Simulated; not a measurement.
Computed with DFT PBE, scalar-relativistic, plane waves, PAW. Each cell gets a short relaxation within its symmetry: 420 eV, a coarse mesh through Γ, smearing of 0.15 eV, at most 16 steps to 0.08 eV/Å and 0.8 GPa. No spin polarisation. Energies are free energies per atom, good to about 0.1 eV/atom between metallic cells, end volumes are rough, and groups of ends are read at 0.1 Å.

The elements of ZnCd3Se3S can share one set of fixed sites in Pm-3m (No. 221) in more than one way. Two unrelaxed cells with guessed sizes:

First order: Zn on 1a; Cd on 3c; Se on 3d; S on 1b.

Space group Pm-3m (No. 221). a = 5.722 Å, b = 5.722 Å, c = 5.722 Å, α = 90.00°, β = 90.00°, γ = 90.00°
| atom | site | symmetry | x | y | z |
| --- | --- | --- | --- | --- | --- |
| Zn | 1a | m-3m | 0.0000 | 0.0000 | 0.0000 |
| Cd | 3c | 4/mm.m | 0.0000 | 0.5000 | 0.5000 |
| Se | 3d | 4/mm.m | 0.5000 | 0.0000 | 0.0000 |
| S | 1b | m-3m | 0.5000 | 0.5000 | 0.5000 |

Second order: Zn on 1a; Cd on 3d; Se on 3c; S on 1b.

Space group Pm-3m (No. 221). a = 5.847 Å, b = 5.847 Å, c = 5.847 Å, α = 90.00°, β = 90.00°, γ = 90.00°
```tsv
atom	site	symmetry	x	y	z
Zn	1a	m-3m	0.0000	0.0000	0.0000
Cd	3d	4/mm.m	0.5000	0.0000	0.0000
Se	3c	4/mm.m	0.0000	0.5000	0.5000
S	1b	m-3m	0.5000	0.5000	0.5000
```

Task: Which order of the elements ends lower, and by how much?

Result: The first ends lower, by about 0.29 eV/atom. Both keep their space group. The first ends at 22.2 Å³/atom with a = 5.622 Å. Zn has 6 Se at 2.81 Å; Cd is surrounded by 2 S at 2.81 Å and 4 Se at 2.81 Å; Se has 2 Zn at 2.81 Å and 4 Cd at 2.81 Å; S has 6 Cd at 2.81 Å. The second ends at 23.0 Å³/atom with a = 5.690 Å. Zn has 6 Cd at 2.85 Å; Cd is surrounded by 2 Zn at 2.85 Å and 4 Se at 2.85 Å; around Se lie 2 S at 2.85 Å and 4 Cd at 2.85 Å; around S lie 6 Se at 2.85 Å. The lowest end of the whole screen lies 0.19 eV/atom under the better of the two.

Both are trial structures, held by their symmetry.

Of two of the runs behind this (PBE cell relaxation; inputs of 8 atoms), the shorter took 17 s of wall time and the longer 18 s, on one thread of Intel Xeon Platinum 8259CL (Skylake/Cascade Lake). Launch command: `dft run input.yaml --threads 1 --pin off --max-ram 2560MiB --backend cpu --events-out ev --progress --plain --runs-dir out`. The hosts were shared with other jobs. The program was a development build.
